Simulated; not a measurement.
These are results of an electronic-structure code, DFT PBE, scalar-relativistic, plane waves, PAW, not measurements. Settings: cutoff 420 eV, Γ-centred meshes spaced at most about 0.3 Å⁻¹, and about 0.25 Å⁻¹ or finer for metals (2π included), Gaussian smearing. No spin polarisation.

The zero of energy is the elements' standard structures at the same level (N₂ as a molecule); no fitted shifts are applied.

These are static total energies at zero pressure. Only the structures computed here compete, so a lower one can exist. These runs have no spin–orbit coupling, which can matter for Ta. The reference form of C is held partly by dispersion forces, which this level lacks.

A search for Ta₂CN gave 10 distinct relaxed structures, 2 of them from databases. Coordination counts C or N atoms around Ta (for each partner element, those within 1.25 times its shortest distance or 1.15 times the sum of covalent radii, where it is the nearest in units of that sum or under 1.3). Cells relaxed within their symmetry can be saddle points.

Problem. Which structure of Ta₂CN came out lowest?

Solution. The one with C and N ordered on rock salt sites, space group R-3m (No. 166), reached from: layered alpha-NaFeO2 type (R-3m). It has a = 3.152 Å, c = 15.485 Å, 11.1 Å³/atom, no gap on the mesh. Ta has 3 C at 2.17 Å, 3 N at 2.29 Å and 9 Ta at 2.99–3.15 Å; C is surrounded by 6 Ta at 2.17 Å; N is surrounded by 6 Ta at 2.29 Å. Its energy over the elements is −0.77 eV/atom. Whether it is stable depends on the other phases of the system, which aren't compared here. It is an invented cell; the lowest one relaxed from a database has C and N ordered on rock salt sites, space group I4_1/amd (No. 141) and lies 27 meV/atom higher.

```cif
data_structure
_symmetry_space_group_name_H-M 'R-3m:H'
_symmetry_Int_Tables_number 166
_cell_length_a 3.1518
_cell_length_b 3.1518
_cell_length_c 15.4847
_cell_angle_alpha 90.000
_cell_angle_beta 90.000
_cell_angle_gamma 120.000
_cell_volume 133.21
loop_
_atom_site_label
_atom_site_type_symbol
_atom_site_symmetry_multiplicity
_atom_site_Wyckoff_symbol
_atom_site_fract_x
_atom_site_fract_y
_atom_site_fract_z
_atom_site_occupancy
Ta1 Ta 6 c 0.00000 0.00000 0.25685 1
C1 C 3 a 0.00000 0.00000 0.00000 1
N1 N 3 b 0.33333 0.66667 0.16667 1
```

Problem. How much higher is the P6_3/mmc structure with 11.2 Å³/atom and coordination Ta 6 (reached from: Cr2GaN type (P6_3/mmc))?

Solution. 118 meV/atom. It has no gap on its mesh.

Problem. How much higher is the P4/mmm structure with 11.0 Å³/atom and coordination Ta 6 (reached from: a Materials Project cell)?

Solution. 42 meV/atom. It has no gap on its mesh.

Some candidate types were left out of the draw beforehand, so a known form may be missing.
